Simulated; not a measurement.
Steps from a short run of molecular dynamics on a 2×2×3 supercell (24 atoms) of SiC (rocksalt), relaxed with r2SCAN; forces from PBEsol, 4×4×2 mesh, Fermi-Dirac smearing of 0.069 eV, constant energy and volume (NVE), started at 800 K. Classical nuclei, no spin polarisation; a few dozen steps show the first response, not equilibrium. The structure comes from a prototype and may be hypothetical.

Cell vectors in Å:
```
0.0000 4.0277 4.0277
4.0277 0.0000 4.0277
6.0416 6.0416 0.0000
```

Question: At 10 fs the positions in Å are
```
Si   0.051  -0.001   0.092
C    1.966   2.048   1.974
Si   2.076   2.031   0.026
C    4.070   3.960   2.035
Si   4.027   4.005  -0.053
C    6.084   6.009   2.038
Si   2.007  -0.041   2.049
C    3.909   1.918   4.138
Si   4.099   2.020   1.973
C    5.941   3.941   4.021
Si   5.977   4.011   2.024
C    7.994   6.048   3.953
Si   0.001   2.012   2.011
C    1.909   4.035   4.008
Si   2.088   4.047   1.939
C    4.004   6.057   4.025
Si   4.054   6.077   1.967
C    5.957   8.065   4.104
Si   2.046   2.108   4.043
C    4.121   3.952   6.053
Si   3.997   4.013   4.046
C    6.033   6.138   6.010
Si   6.011   6.075   4.031
C    8.001   7.997   6.014
```
What are the forces, and how far does the free energy (smearing included) lie above that of step 0, with the atoms on their sites?

Answer: 59.0 meV an atom; forces in eV/Å:
```
Si  -1.440  -0.105  -1.277
C    1.415  -0.791   0.576
Si  -1.334  -0.460  -0.018
C   -1.706   1.078   0.062
Si  -0.360   0.716   0.043
C   -0.936   0.301   0.401
Si   0.677   0.844  -0.190
C    0.892   1.210  -1.665
Si  -1.056  -1.091   1.053
C    1.023   1.252   0.040
Si   1.071   0.604   0.128
C   -0.096  -0.847   1.445
Si   0.530   0.192   0.578
C    2.267   0.322   0.450
Si  -1.000  -0.589   0.610
C    0.281  -0.586  -0.339
Si  -0.129  -0.343  -0.327
C    0.378   0.161  -1.239
Si  -1.145  -1.353  -0.806
C   -1.390   1.556  -0.413
Si   0.154  -0.537   0.371
C    0.506  -2.323   0.497
Si   0.565   0.038  -0.306
C    0.832   0.749   0.327
```

Question: At 12 fs the positions in Å are
```
Si   0.057  -0.001   0.106
C    1.968   2.048   1.970
Si   2.084   2.033   0.032
C    4.066   3.955   2.040
Si   4.026   4.003  -0.063
C    6.085   6.005   2.046
Si   2.008  -0.047   2.056
C    3.892   1.908   4.147
Si   4.110   2.017   1.968
C    5.928   3.934   4.020
Si   5.967   4.009   2.027
C    7.980   6.042   3.949
Si   0.003   2.012   2.013
C    1.905   4.039   4.007
Si   2.099   4.049   1.926
C    4.000   6.055   4.022
Si   4.059   6.083   1.956
C    5.942   8.067   4.110
Si   2.049   2.122   4.043
C    4.129   3.949   6.052
Si   3.991   4.009   4.052
C    6.035   6.139   6.007
Si   6.007   6.081   4.030
C    7.996   7.991   6.011
```
What are the forces, and how far does the free energy (smearing included) lie above that of step 0, with the atoms on their sites?

Answer: 68.7 meV an atom; forces in eV/Å:
```
Si  -1.546  -0.097  -1.429
C    1.388  -0.839   0.679
Si  -1.396  -0.544  -0.094
C   -1.691   1.084   0.028
Si  -0.466   0.750   0.105
C   -0.962   0.335   0.330
Si   0.736   0.940  -0.252
C    1.085   1.257  -1.718
Si  -1.172  -1.146   1.108
C    1.111   1.289  -0.041
Si   1.136   0.612   0.180
C   -0.036  -0.872   1.570
Si   0.592   0.236   0.597
C    2.343   0.306   0.511
Si  -1.115  -0.612   0.740
C    0.365  -0.553  -0.313
Si  -0.213  -0.484  -0.281
C    0.517   0.224  -1.315
Si  -1.309  -1.489  -0.886
C   -1.477   1.595  -0.369
Si   0.176  -0.504   0.318
C    0.516  -2.381   0.510
Si   0.573  -0.003  -0.294
C    0.846   0.894   0.316
```

Question: At 16 fs the positions in Å are
```
Si   0.062  -0.003   0.129
C    1.984   2.041   1.969
Si   2.095   2.035   0.042
C    4.041   3.956   2.050
Si   4.021   4.001  -0.083
C    6.079   6.000   2.065
Si   2.013  -0.054   2.068
C    3.868   1.901   4.149
Si   4.126   2.008   1.963
C    5.914   3.931   4.018
Si   5.953   4.009   2.032
C    7.954   6.023   3.956
Si   0.009   2.014   2.018
C    1.919   4.050   4.011
Si   2.117   4.050   1.902
C    3.998   6.047   4.012
Si   4.068   6.093   1.934
C    5.918   8.075   4.109
Si   2.049   2.145   4.041
C    4.131   3.957   6.046
Si   3.980   3.997   4.063
C    6.044   6.120   6.007
Si   6.001   6.095   4.028
C    7.995   7.987   6.009
```
What are the forces, and how far does the free energy (smearing included) lie above that of step 0, with the atoms on their sites?

Answer: 71.5 meV an atom; forces in eV/Å:
```
Si  -1.365   0.012  -1.634
C    1.011  -0.800   0.815
Si  -1.334  -0.629  -0.299
C   -1.069   0.837  -0.116
Si  -0.684   0.660   0.308
C   -0.795   0.396   0.004
Si   0.782   1.076  -0.316
C    1.397   1.124  -1.515
Si  -1.301  -1.050   1.109
C    1.135   1.057  -0.206
Si   1.028   0.403   0.243
C    0.190  -0.746   1.469
Si   0.652   0.355   0.463
C    1.846   0.173   0.638
Si  -1.314  -0.536   0.985
C    0.495  -0.303  -0.167
Si  -0.440  -0.768  -0.026
C    0.829   0.309  -1.206
Si  -1.433  -1.587  -0.941
C   -1.424   1.328  -0.171
Si   0.218  -0.315   0.082
C    0.397  -1.894   0.450
Si   0.450  -0.160  -0.153
C    0.729   1.057   0.186
```

Question: At 18 fs positions (Å), velocities (Å/fs) and forces (eV/Å) are
```
Si  0.0614 -0.0034  0.1370   -0.0006 -0.0003  0.0034   -1.1281  0.1096 -1.6843
C   1.9974  2.0342  1.9720    0.0073 -0.0042  0.0023    0.6999 -0.7091  0.8321
Si  2.0969  2.0349  0.0468    0.0007 -0.0004  0.0022   -1.2224 -0.6347 -0.4159
C   4.0231  3.9599  2.0545   -0.0096  0.0027  0.0021   -0.5094  0.6132 -0.2151
Si  4.0178  4.0017 -0.0930   -0.0020  0.0005 -0.0047   -0.7723  0.5436  0.4418
C   6.0718  5.9991  2.0750   -0.0041  0.0000  0.0048   -0.6181  0.4185 -0.2259
Si  2.0172 -0.0550  2.0737    0.0023 -0.0003  0.0026    0.7642  1.1096 -0.3139
C   3.8626  1.9024  4.1421   -0.0016  0.0017 -0.0044    1.4811  0.9677 -1.2882
Si  4.1319  2.0007  1.9629    0.0024 -0.0038  0.0003   -1.3103 -0.9072  1.0669
C   5.9121  3.9345  4.0166    0.0001  0.0026 -0.0011    1.0715  0.8106 -0.2625
Si  5.9474  4.0093  2.0356   -0.0022  0.0004  0.0017    0.8885  0.2391  0.2443
C   7.9412  6.0099  3.9661   -0.0061 -0.0072  0.0063    0.3453 -0.5920  1.2266
Si  0.0132  2.0155  2.0210    0.0024  0.0009  0.0019    0.6360  0.4113  0.3255
C   1.9352  4.0567  4.0163    0.0094  0.0033  0.0030    1.3357  0.0651  0.6936
Si  2.1239  4.0499  1.8928    0.0028 -0.0004 -0.0045   -1.4100 -0.4521  1.0867
C   3.9992  6.0410  4.0067    0.0010 -0.0031 -0.0029    0.5214 -0.1085 -0.0567
Si  4.0711  6.0965  1.9231    0.0016  0.0015 -0.0056   -0.5708 -0.8823  0.1856
C   5.9101  8.0803  4.1024   -0.0033  0.0029 -0.0041    0.9803  0.3207 -1.0380
Si  2.0460  2.1526  4.0374   -0.0019  0.0035 -0.0020   -1.3712 -1.5581 -0.9089
C   4.1254  3.9684  6.0424   -0.0041  0.0064 -0.0020   -1.2836  1.0420 -0.0306
Si  3.9755  3.9905  4.0690   -0.0024 -0.0033  0.0030    0.2506 -0.1721 -0.0916
C   6.0502  6.1010  6.0094    0.0035 -0.0109  0.0014    0.2736 -1.4153  0.3894
Si  5.9992  6.1013  4.0267   -0.0009  0.0031 -0.0007    0.3318 -0.2668 -0.0358
C   7.9987  7.9895  6.0081    0.0021  0.0023 -0.0001    0.6161  1.0471  0.0748
```
Where are the atoms one step (1 fs) later, and what forces do they feel?

Answer:
```
Si  0.0606 -0.0037  0.1401   -0.9932  0.1659 -1.6947
C   2.0050  2.0296  1.9746    0.5250 -0.6455  0.8250
Si  2.0975  2.0344  0.0489   -1.1510 -0.6318 -0.4752
C   4.0134  3.9629  2.0564   -0.1909  0.4866 -0.2661
Si  4.0157  4.0023 -0.0976   -0.8042  0.4710  0.5137
C   6.0674  5.9993  2.0797   -0.5140  0.4262 -0.3486
Si  2.0196 -0.0551  2.0762    0.7443  1.1150 -0.3069
C   3.8616  1.9045  4.1372    1.4986  0.8745 -1.1525
Si  4.1340  1.9967  1.9634   -1.3006 -0.8155  1.0380
C   5.9126  3.9374  4.0155    1.0226  0.6654 -0.2796
Si  5.9453  4.0098  2.0373    0.8091  0.1580  0.2373
C   7.9353  6.0025  3.9729    0.4288 -0.4936  1.0615
Si  0.0157  2.0165  2.0230    0.6131  0.4333  0.2453
C   1.9451  4.0600  4.0196    1.0408  0.0040  0.7146
Si  2.1265  4.0494  1.8885   -1.4563 -0.4034  1.1291
C   4.0003  6.0379  4.0037    0.5223 -0.0020  0.0049
Si  4.0726  6.0979  1.9175   -0.6358 -0.9268  0.3119
C   5.9071  8.0833  4.0980    1.0485  0.3170 -0.9339
Si  2.0439  2.1559  4.0352   -1.3078 -1.5275 -0.8759
C   4.1208  3.9753  6.0404   -1.1863  0.8697  0.0455
Si  3.9732  3.9872  4.0719    0.2730 -0.0918 -0.1887
C   6.0538  6.0896  6.0109    0.2002 -1.1401  0.3545
Si  5.9983  6.1044  4.0260    0.2635 -0.3245  0.0291
C   8.0011  7.9922  6.0080    0.5502  1.0157  0.0119
```
The temperature goes from 261.3 to 284.2 K.

Run time: the PBEsol dynamics run behind this (24 atoms in its input) took 2.2 min of wall time on 4 threads of Arm Neoverse N1, with a peak memory of 0.8 GiB. Command: `dft run input.yaml --threads 4 --pin off --max-ram 3686MiB --backend cpu --events-out ev --progress --plain --runs-dir out`. The host was shared, so the time is rough. The program was a development build.
